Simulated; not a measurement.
**SiTe2: the cell at several levels of theory**

How does the equilibrium cell of SiTe2 built on the CdCl2 prototype depend on the functional? It is relaxed with PBE-D3(BJ) and r2SCAN+rVV10. This is a trial cell built on a prototype, not taken from a measured structure, and it needn't be the compound's ground state.

The runs shown are made with an electronic-structure code. PAW datasets, plane waves, zero pressure. All values are calculated for a non-magnetic cell, which may be hypothetical.

**1. Starting point**

Space group R-3m (No. 166), trigonal; conventional cell a = 3.756 Å, c = 18.256 Å, 24.78 Å³ an atom. Around Si lie 6 Te at 2.65 Å; around Te lie 3 Si at 2.65 Å.

As a file:

```
Si Te
1.0
     1.87798    1.08425    6.08538
    -1.87798    1.08425    6.08538
     0.00000   -2.16850    6.08538
Si Te
1 2
Direct
  0.00000 0.00000 0.00000
  0.24973 0.24973 0.24973
  0.75027 0.75027 0.75027
```

**2. Relaxation with PBE-D3(BJ)**

input.yaml reads:

```yaml
crystal:
  lattice:
    - [1.8779784, 1.0842513348, 6.08537616]
    - [-1.8779784, 1.0842513348, 6.08537616]
    - [0.0, -2.1685026695, 6.08537616]
  atoms:
    - { symbol: Si, position: [0.0, 0.0, 0.0] }
    - { symbol: Te, position: [0.2497346623, 0.2497346623, 0.2497346623] }
    - { symbol: Te, position: [0.7502653377, 0.7502653377, 0.7502653377] }
kpoints:
  mp_grid: { grid: [8, 8, 8] }
hamiltonian:
  xc: pbe
  dispersion: d3bj
scf:
  occupations: { method: fermi_dirac, width: 0.02 }
relax:
  f_tol: 0.005
  cell: {}
```

Command:

```sh
$ dft run input.yaml --threads 2 --pin off --max-ram 2211MiB --backend cpu --events-out ev --progress --plain --runs-dir out
```

Log:

```text
Warning: RAYON_NUM_THREADS=2 ignored (pool sized by the plan → 2); use --threads N
basis.fft_grid_basis auto: the FFT boxes are laid along the combinations [[1, 0, -1], [0, 1, -1], [0, 0, 1]] of the cell's own vectors, 3.756, 3.756 and 6.460 Å long. The dense box has 27×27×45 points. Along the cell's own vectors, as sized, it would have 45×45×45, 2.78 times as many. Of the 12 symmetry operations that the crystal satisfies within crystal.symmetry.tolerance (time reversal apart; of a slab, those that keep its plane) the dense box along the cell's own vectors carries 12, and the one as laid loses 8 of those. basis.fft_grid_basis: typed keeps the cell's own vectors: state it where this run's energies or levels are differenced outside the engine with another run's, or held beside a run that keeps those vectors.
Engine: dft, aarch64-unknown-linux-gnu
Pseudopotentials: kind: paw
Pseudopotential: Si, paw, valence charge 4, recommended cutoff 420 eV (normal), Si.paw
Pseudopotential: Te, paw, valence charge 16, recommended cutoff 420 eV (normal), Te.paw
Functional definition: PBE
  parameter kappa = 0.804
  parameter beta = 0.06672455060314922
  exchange = pbe_x(kappa = kappa, mu = beta*pi^2/3)
  correlation = pbe_c(beta = beta)
Crystal: 3 atoms, lattice volume = 74.346 Å³
Basis set: ecut = 420 eV, 1443 PW (Γ), FFT grids on a1−a3, a2−a3, a3, exchange–correlation on 54×54×90 points (8 copies of the dense FFT grid, shifted against one another)
Bands: 22, of which v1, the nominal top of the filled ones, is band 18 counted from 1 (17 counted from 0)
Symmetry: 12 space group operations
Space group: R-3m (ITA 166), of the structure as read, at distance tolerance 4.2e-5 Å
k-points: 65 of 512
Non-local potential: Si, projectors of the file, l = 0: 2, l = 1: 2, l = 2: 2
Non-local potential: Te, projectors of the file, l = 0: 2, l = 1: 2, l = 2: 2, l = 3: 2
PAW form: soft (Blöchl's): semilocal exchange-correlation on the pseudo side does not see the compensation charge
PAW one-centre angular grid: Si, 110 points (default); XC on 64 Gauss nodes
PAW one-centre angular grid: Te, 590 points (default); XC on 64 Gauss nodes
Initial density: superposition of atomic densities (neutral atoms: chi_scale 0, normalization atom), corrected by the library's trained network
Initial wavefunctions: pseudopotential atomic-orbital guess
Functional: x = pbe(κ = 0.804, μ = 0.2195149727645171), c = pbe(β = 0.06672455060314922)
SCF iter   1: F=—  HF=-14596.718259 eV  |F-HF|=—  |Δ(HF+E_count)|=         —  Δρ=1.81e-3  dr2=2.36e-3  ethr=1.77e-3  ⟨swp⟩=7.3  Hψ=7535  notcnv=0
preconditioner: auto → Kerker (q_TF=auto, 2.418 Å⁻¹)  [metal: Δε(μ)=0.025 eV  Ē_g=8.863 eV  σ=0.020 eV  W_gap=0.30  n_scr=22 (ndim 8)  ℏωp=17.2 eV  f_vac=0.005  D(μ)=2.86/eV (n_scr^D=28)]
SCF iter   2: F=—  HF=-14596.717647 eV  |F-HF|=—  |Δ(HF+E_count)|=   6.12e-4  Δρ=1.09e-3  dr2=1.01e-3  ethr=6.56e-6  ⟨swp⟩=2.0  Hψ=3284  notcnv=0
SCF iter   3: F=—  HF=-14596.717851 eV  |F-HF|=—  |Δ(HF+E_count)|=   2.04e-4  Δρ=3.84e-4  dr2=1.76e-4  ethr=2.81e-6  ⟨swp⟩=2.0  Hψ=2740  notcnv=0
SCF iter   4: F=—  HF=-14596.717813 eV  |F-HF|=—  |Δ(HF+E_count)|=   3.81e-5  Δρ=1.93e-4  dr2=4.56e-5  ethr=4.89e-7  ⟨swp⟩=2.5  Hψ=2424  notcnv=0
SCF iter   5: F=—  HF=-14596.717799 eV  |F-HF|=—  |Δ(HF+E_count)|=   1.41e-5  Δρ=4.64e-5  dr2=2.88e-6  ethr=1.27e-7  ⟨swp⟩=2.0  Hψ=2603  notcnv=0
SCF iter   6: F=—  HF=-14596.717800 eV  |F-HF|=—  |Δ(HF+E_count)|=   8.81e-7  Δρ=1.24e-5  dr2=1.83e-7  ethr=8.00e-9  ⟨swp⟩=2.0  Hψ=1800  notcnv=0
SCF iter   7: F=-14596.717800 eV  HF=-14596.717800 eV  |F-HF|=2.72e-9  |Δ(HF+E_count)|=   5.88e-8  Δρ=3.75e-6  dr2=1.90e-8  ethr=2.78e-10  ⟨swp⟩=5.0  Hψ=4777  notcnv=0
SCF 1 converged in 7 iterations: F = -14596.717800 eV  dr2 = 1.90e-8
relax step   1: F+E_penalty+E_count = -14596.71779961 eV  Δ(F+E_penalty+E_count) = +0.000e0 eV  max|allowed force component| = 8.704e-1 eV/Å  Δτ_max = 0.0000 Å  P = +4.409 GPa  Ω = 74.346 Å³  (7 SCF iters, dr2 threshold 1.00e-7 eV, accepted)
Crystal: 3 atoms, lattice volume = 75.571 Å³
Basis set: ecut = 420 eV, 1479 PW (Γ), FFT grids on a1−a3, a2−a3, a3, exchange–correlation on 54×54×90 points (8 copies of the dense FFT grid, shifted against one another)
Initial density: handed on by an earlier stage of this run
Initial wavefunctions: those handed on with the density
iter 1 solved again at ethr=1.16e-4 eV; its pass at ethr=3.10e-3 eV (dr2=4.19e-2 eV) is discarded
SCF iter   1: F=—  HF=-14596.693518 eV  |F-HF|=—  |Δ(HF+E_count)|=         —  Δρ=8.03e-3  dr2=4.15e-2  ethr=1.16e-4  ⟨swp⟩=1.3  Hψ=9226  notcnv=0
preconditioner: auto → Kerker (q_TF=auto, 2.411 Å⁻¹)  [metal: Δε(μ)=0.013 eV  Ē_g=8.403 eV  σ=0.020 eV  W_gap=0.16  n_scr=22 (ndim 8)  ℏωp=17.1 eV  f_vac=0.000  D(μ)=3.19/eV (n_scr^D=28)]
SCF iter   2: F=—  HF=-14596.689627 eV  |F-HF|=—  |Δ(HF+E_count)|=   3.89e-3  Δρ=4.92e-3  dr2=1.72e-2  ethr=1.15e-4  ⟨swp⟩=1.9  Hψ=1553  notcnv=0
SCF iter   3: F=—  HF=-14596.687536 eV  |F-HF|=—  |Δ(HF+E_count)|=   2.09e-3  Δρ=7.10e-4  dr2=4.82e-4  ethr=4.77e-5  ⟨swp⟩=2.8  Hψ=2147  notcnv=0
SCF iter   4: F=—  HF=-14596.687629 eV  |F-HF|=—  |Δ(HF+E_count)|=   9.31e-5  Δρ=2.69e-4  dr2=6.30e-5  ethr=1.34e-6  ⟨swp⟩=2.6  Hψ=2407  notcnv=0
SCF iter   5: F=—  HF=-14596.687669 eV  |F-HF|=—  |Δ(HF+E_count)|=   3.97e-5  Δρ=6.78e-5  dr2=4.79e-6  ethr=1.75e-7  ⟨swp⟩=2.2  Hψ=2095  notcnv=0
SCF iter   6: F=—  HF=-14596.687672 eV  |F-HF|=—  |Δ(HF+E_count)|=   2.97e-6  Δρ=1.85e-5  dr2=4.23e-7  ethr=1.33e-8  ⟨swp⟩=2.0  Hψ=1946  notcnv=0
SCF iter   7: F=-14596.687672 eV  HF=-14596.687672 eV  |F-HF|=7.31e-9  |Δ(HF+E_count)|=   1.57e-7  Δρ=6.93e-6  dr2=3.69e-8  ethr=8.33e-10  ⟨swp⟩=5.0  Hψ=4769  notcnv=0
SCF 2 converged in 7 iterations: F = -14596.687672 eV  dr2 = 3.69e-8
relax step   2: F+E_penalty+E_count = -14596.68767180 eV  Δ(F+E_penalty+E_count) = +3.013e-2 eV  max|allowed force component| = 7.691e-1 eV/Å  Δτ_max = 0.1948 Å  P = -1.518 GPa  Ω = 75.571 Å³  energy of the carried Pulay correction = -2.304e-4 eV  (7 SCF iters, dr2 threshold 3.00e-7 eV, rejected (line search))
Crystal: 3 atoms, lattice volume = 78.011 Å³
Basis set: ecut = 420 eV, 1527 PW (Γ), FFT grids on a1−a3, a2−a3, a3, exchange–correlation on 54×54×90 points (8 copies of the dense FFT grid, shifted against one another)
iter 1 solved again at ethr=3.72e-5 eV; its pass at ethr=3.10e-3 eV (dr2=1.34e-2 eV) is discarded
SCF iter   1: F=—  HF=-14596.806048 eV  |F-HF|=—  |Δ(HF+E_count)|=         —  Δρ=4.52e-3  dr2=1.42e-2  ethr=3.72e-5  ⟨swp⟩=2.0  Hψ=9103  notcnv=0
preconditioner: auto → Kerker (q_TF=auto, 2.398 Å⁻¹)  [metal: Δε(μ)=0.018 eV  Ē_g=8.497 eV  σ=0.020 eV  W_gap=0.22  n_scr=22 (ndim 8)  ℏωp=16.8 eV  f_vac=0.003  D(μ)=1.63/eV (n_scr^D=8)]
SCF iter   2: F=—  HF=-14596.804191 eV  |F-HF|=—  |Δ(HF+E_count)|=   1.86e-3  Δρ=2.73e-3  dr2=5.29e-3  ethr=3.72e-5  ⟨swp⟩=2.0  Hψ=1678  notcnv=0
SCF iter   3: F=—  HF=-14596.803247 eV  |F-HF|=—  |Δ(HF+E_count)|=   9.44e-4  Δρ=3.82e-4  dr2=1.47e-4  ethr=1.47e-5  ⟨swp⟩=2.1  Hψ=2015  notcnv=0
SCF iter   4: F=—  HF=-14596.803265 eV  |F-HF|=—  |Δ(HF+E_count)|=   1.79e-5  Δρ=1.64e-4  dr2=2.59e-5  ethr=4.08e-7  ⟨swp⟩=3.0  Hψ=2817  notcnv=0
SCF iter   5: F=—  HF=-14596.803278 eV  |F-HF|=—  |Δ(HF+E_count)|=   1.30e-5  Δρ=4.00e-5  dr2=2.91e-6  ethr=7.19e-8  ⟨swp⟩=2.3  Hψ=1824  notcnv=0
SCF iter   6: F=—  HF=-14596.803279 eV  |F-HF|=—  |Δ(HF+E_count)|=   7.39e-7  Δρ=1.16e-5  dr2=3.33e-7  ethr=8.10e-9  ⟨swp⟩=2.0  Hψ=1946  notcnv=0
SCF iter   7: F=—  HF=-14596.803279 eV  |F-HF|=—  |Δ(HF+E_count)|=   1.72e-8  Δρ=4.90e-6  dr2=2.78e-8  ethr=9.25e-10  ⟨swp⟩=2.3  Hψ=1961  notcnv=0
SCF iter   8: F=—  HF=-14596.803279 eV  |F-HF|=—  |Δ(HF+E_count)|=  8.73e-11  Δρ=1.74e-6  dr2=5.00e-9  ethr=7.71e-11  ⟨swp⟩=2.1  Hψ=2395  notcnv=0
SCF iter   9: F=—  HF=-14596.803279 eV  |F-HF|=—  |Δ(HF+E_count)|=   1.12e-9  Δρ=4.72e-7  dr2=2.52e-10  ethr=1.39e-11  ⟨swp⟩=2.6  Hψ=2128  notcnv=0
SCF iter  10: F=-14596.803279 eV  HF=-14596.803279 eV  |F-HF|=1.09e-11  |Δ(HF+E_count)|=  1.86e-10  Δρ=1.24e-7  dr2=1.96e-11  ethr=1.00e-12  ⟨swp⟩=7.0  Hψ=7197  notcnv=0
SCF 3 converged in 10 iterations: F = -14596.803279 eV  dr2 = 1.96e-11
relax step   3: F+E_penalty+E_count = -14596.80327854 eV  Δ(F+E_penalty+E_count) = -8.548e-2 eV  max|allowed force component| = 1.491e-1 eV/Å  Δτ_max = 0.0717 Å  P = -1.068 GPa  Ω = 78.011 Å³  energy of the carried Pulay correction = -6.783e-4 eV  (10 SCF iters, accepted)
[... 10 lines left out ...]
relax step   4: F+E_penalty+E_count = -14596.80897473 eV  Δ(F+E_penalty+E_count) = -5.696e-3 eV  max|allowed force component| = 1.815e-2 eV/Å  Δτ_max = 0.0116 Å  P = +0.083 GPa  Ω = 76.956 Å³  energy of the carried Pulay correction = -4.864e-4 eV  (5 SCF iters, dr2 threshold 3.00e-7 eV, accepted)
[... 10 lines left out ...]
relax step   5: F+E_penalty+E_count = -14596.81067453 eV  Δ(F+E_penalty+E_count) = -1.700e-3 eV  max|allowed force component| = 3.206e-2 eV/Å  Δτ_max = 0.0088 Å  P = +0.093 GPa  Ω = 77.222 Å³  energy of the carried Pulay correction = -5.351e-4 eV  (5 SCF iters, dr2 threshold 3.00e-7 eV, accepted)
[... 12 lines left out ...]
relax step   6: F+E_penalty+E_count = -14596.82163382 eV  Δ(F+E_penalty+E_count) = -1.096e-2 eV  max|allowed force component| = 8.656e-2 eV/Å  Δτ_max = 0.0326 Å  P = +0.305 GPa  Ω = 78.025 Å³  energy of the carried Pulay correction = -6.809e-4 eV  (6 SCF iters, dr2 threshold 3.00e-7 eV, accepted)
[... 10 lines left out ...]
relax step   7: F+E_penalty+E_count = -14596.82106460 eV  Δ(F+E_penalty+E_count) = +5.692e-4 eV  max|allowed force component| = 1.102e-2 eV/Å  Δτ_max = 0.0020 Å  P = -0.049 GPa  Ω = 78.418 Å³  energy of the carried Pulay correction = -7.518e-4 eV  (6 SCF iters, dr2 threshold 3.00e-7 eV, rejected (line search))
[... 13 lines left out ...]
relax step   8: F+E_penalty+E_count = -14596.82373278 eV  Δ(F+E_penalty+E_count) = -2.099e-3 eV  max|allowed force component| = 4.380e-3 eV/Å  Δτ_max = 0.0064 Å  P = +0.077 GPa  Ω = 78.561 Å³  energy of the carried Pulay correction = -7.773e-4 eV  (9 SCF iters, accepted)
[... 10 lines left out ...]
relax step   9: F+E_penalty+E_count = -14596.82408638 eV  Δ(F+E_penalty+E_count) = -3.536e-4 eV  max|allowed force component| = 4.881e-3 eV/Å  Δτ_max = 0.0135 Å  P = -0.009 GPa  Ω = 79.185 Å³  energy of the carried Pulay correction = -8.889e-4 eV  (5 SCF iters, dr2 threshold 1.88e-7 eV, accepted)
Basis set: ecut = 420 eV, 1541 PW (Γ), FFT grids on a1−a3, a2−a3, a3, exchange–correlation on 50×50×96 points (8 copies of the dense FFT grid, shifted against one another)
Initial wavefunctions: pseudopotential atomic-orbital guess (no wavefunctions were taken with the density)
iter 1 solved again at ethr=3.55e-7 eV; its pass at ethr=3.10e-3 eV (dr2=1.28e-4 eV) is discarded
SCF iter   1: F=—  HF=-14596.824484 eV  |F-HF|=—  |Δ(HF+E_count)|=         —  Δρ=2.92e-4  dr2=1.78e-6  ethr=3.55e-7  ⟨swp⟩=3.0  Hψ=11051  notcnv=0
preconditioner: auto → Kerker (q_TF=auto, 2.392 Å⁻¹)  [metal: Δε(μ)=0.055 eV  Ē_g=8.581 eV  σ=0.020 eV  W_gap=0.47  n_scr=22 (ndim 8)  ℏωp=16.7 eV  f_vac=0.007  D(μ)=1.28/eV (n_scr^D=2)]
SCF iter   2: F=—  HF=-14596.825030 eV  |F-HF|=—  |Δ(HF+E_count)|=   5.46e-4  Δρ=1.48e-4  dr2=4.81e-7  ethr=4.94e-9  ⟨swp⟩=3.0  Hψ=2679  notcnv=0
SCF iter   3: F=—  HF=-14596.825215 eV  |F-HF|=—  |Δ(HF+E_count)|=   1.85e-4  Δρ=1.19e-5  dr2=2.44e-8  ethr=1.34e-9  ⟨swp⟩=2.0  Hψ=1954  notcnv=0
SCF iter   4: F=—  HF=-14596.825216 eV  |F-HF|=—  |Δ(HF+E_count)|=   1.02e-6  Δρ=2.23e-6  dr2=7.86e-9  ethr=6.77e-11  ⟨swp⟩=2.0  Hψ=1822  notcnv=0
SCF iter   5: F=—  HF=-14596.825216 eV  |F-HF|=—  |Δ(HF+E_count)|=   1.89e-8  Δρ=5.95e-7  dr2=5.87e-10  ethr=2.18e-11  ⟨swp⟩=2.0  Hψ=1789  notcnv=0
SCF iter   6: F=-14596.825216 eV  HF=-14596.825216 eV  |F-HF|=3.64e-12  |Δ(HF+E_count)|=  5.48e-10  Δρ=9.02e-8  dr2=1.48e-11  ethr=1.00e-12  ⟨swp⟩=5.2  Hψ=7064  notcnv=0
SCF 10 converged in 6 iterations: F = -14596.825216 eV  dr2 = 1.48e-11
relax step  10: F+E_penalty+E_count = -14596.82521596 eV  Δ(F+E_penalty+E_count) = -1.130e-3 eV  max|allowed force component| = 4.849e-3 eV/Å  Δτ_max = 0.0000 Å  P = -0.000 GPa  Ω = 79.185 Å³  stress off target by 2.62e-2 GPa  SCF on the basis re-selected at this cell (its energy is not comparable with the rows above)  (6 SCF iters)
basis re-selected at this cell: Δ(F+E_penalty+E_count) = -1.130e-3 eV, ΔP = +0.008 GPa vs the last step (what re-selecting the basis moved, of the pressure what is left beyond the Pulay correction that the steps carried, after the strain that the cell walked since its last selection, with what the two solves' SCF thresholds leave and, on support functions, any second-order correction that the steps lacked; it is no measure of the basis error at this ecutwfc). The dense FFT grid was sized anew with the basis: this SCF ran on 25×25×48 points, the steps before it on 27×27×45, so part of this shift can come from that change (see relax.cell in the input reference). This SCF's stress stands 2.62e-2 GPa from its target on what of the cell is left free (relax.cell.stress_tol is 5.00e-2 GPa) and its largest allowed force component is 4.85e-3 eV/Å (relax.f_tol is 5.00e-3 eV/Å): within both
SCF converged after 6 iterations
Free energy (F): -14596.825216 eV
Harris-Foulkes:  -14596.825216 eV  (|F-HF|=3.64e-12)
Internal energy: -14596.823562 eV  (E = F + TS)
E sigma→0 (E₀):  -14596.824389 eV
Entropy (-TS):   -0.001654 eV (-0.551 meV/atom)
Fermi energy:    9.334777 eV
--- Per-component energies (eV) ---
  E_band       = -484.402451
  E_kinetic    = 402.878190
  E_local      = -2502.281692  (includes V_loc(G=0)·N_el)
  E_nonlocal   = -595.547923
  E_hartree    = 1614.376728
  E_xc         = -304.513217
  E_vxc        = -256.079190  (∫ρ·V_xc dr)
  E_paw        = -9837.068452  (= ΣΔE_a)
  E_vpaw       = -762.124954  (= ΣTr[D̂ρ^β])
  E_aug_tail   = -0.000389  (compensation charges beyond the density's cutoff)
  E_ewald      = -3373.358588
  E_disp       = -1.308218  (pairwise vdW)
  E_smearing   = -0.001654  (= −TS)
  E_closure    = -0.000000  (closes the sum)
  Σ components = -14596.825216   (vs F -14596.825216, Δ=0.00e0)
--- Forces (eV/Å), atoms counted from 1 ---
  atom   1  Si    -0.00000000     0.00000000    -0.00000000
  atom   2  Te    -0.00000000    -0.00000000    -0.00484864
  atom   3  Te     0.00000000     0.00000000     0.00484864
  max |Σ_I F_I| component: 1.73e-18 eV/Å
--- Stress (GPa, compression-positive) ---
       -0.013320       0.000000       0.000000
        0.000000      -0.013320       0.000000
        0.000000       0.000000       0.026227
  P = ⅓ Tr σ = -0.0001 GPa (-0.001 kbar)
--- Relaxed structure (9 steps of the walk, 7 accepted, 1 SCFs on fresh bases) ---
  F+E_penalty+E_count = -14596.82521596 eV   max|allowed force component| = 4.849e-3 eV/Å   (the final SCF, on the basis selected at the relaxed cell)
  cell:  # Å, volume = 79.1853 Å³
    - [1.8627252892255994, 1.075444947178767, 6.588038803234902]
    - [-1.8627252892255994, 1.075444947178767, 6.588038803234902]
    - [2.3227432419152086e-34, -2.1508898943034036, 6.588038803243738]
  atoms:
    - { symbol: Si, position: [6.334762151819058e-20, 6.33476215181905e-20, 6.334762151480077e-20] }
    - { symbol: Te, position: [0.2498002163967556, 0.2498002163967556, 0.24980021639675556] }
    - { symbol: Te, position: [0.7501997836032441, 0.7501997836032441, 0.7501997836032442] }
```

It took 49 s on 2 threads of Arm Neoverse N1, shared host; peak memory 0.41 GiB.

The path of the relaxation:

```tsv
step	energy change (meV/atom)	largest force (eV/Å)	pressure (GPa)	volume (Å³/atom)
1	0.0	0.8704	4.41	24.782
2*	10.0	0.7691	-1.52	25.190
3	-28.5	0.1491	-1.07	26.004
4	-30.4	0.0181	0.08	25.652
5	-31.0	0.0321	0.09	25.741
6	-34.6	0.0866	0.31	26.008
7*	-34.4	0.0110	-0.05	26.140
8	-35.3	0.0044	0.08	26.187
9	-35.4	0.0049	-0.01	26.395
10	-35.8	0.0048	0.00	26.395
```

A star marks a trial step that the optimiser took back.

Step 10 solves the same cell on a plane-wave basis chosen anew, so the energy can jump there without a move.

The table lists every geometry solved, with passes on a fresh basis, whose energies don't compare exactly with the rows above.

|  | before | after | change |
| --- | --- | --- | --- |
| a (Å) | 3.756 | 3.725 | -0.81 % |
| c (Å) | 18.256 | 19.764 | +8.26 % |
| volume (Å³/atom) | 24.782 | 26.395 | +6.51 % |
| shortest distance (Å) | 2.652 | 2.711 | +2.25 % |
| space group | R-3m | R-3m | same |

[end of part 1 of 2]
